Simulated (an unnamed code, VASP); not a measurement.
RbH in VASP and in the unnamed code

```xyz
2
Lattice="3.5684 -0.0719 0.0000 -0.0719 3.5684 0.0000 0.0000 0.0000 3.5684" Properties=species:S:1:pos:R:3 pbc="T T T"
Rb    0.0000    0.0000    0.0000
H     1.7483    1.7483    1.7842
```

Change from the starting cell: shear_xy strain -4.0%.

Alike in both runs: task single point; functional PBE; k mesh 8 × 8 × 8; occupations fermi-dirac, width 0.02 eV; no spin polarisation.

|  | VASP | unnamed code |
| --- | --- | --- |
| version | VASP 6.6.1 | unnamed code |
| potentials or method | VASP PAW PBE potentials, release 64 (Rb_sv, H) | plane waves, PAW |
| plane-wave cutoff (eV) | 520 | 420 |
| valence electrons in the cell | 10 | 10 |

The unnamed code gave:

| Property | Result |
| --- | --- |
| gap on the k mesh at the Fermi level (eV) | 2.37 |
| pressure (GPa) | 0.7 |
| largest component of the traceless stress (GPa) | 0.20 |

Q: Estimate VASP's values.

A: gap on the k mesh at the Fermi level (eV): 2.36; pressure (GPa): 0.7; largest component of the traceless stress (GPa): 0.20.

A k mesh can miss the band edges.

How long it took:

- unnamed code: 5.8 s of wall time on 4 threads (processor not recorded), started by `dft run input.yaml --threads 4 --pin off --max-ram 3686MiB --backend cpu --events-out ev --progress --plain --runs-dir out`.

Each time is that of a single run on a host shared with other jobs, which can slow it. A run may also have computed things that aren't shown. The unnamed code was a development build. These times show the scale of the cost.
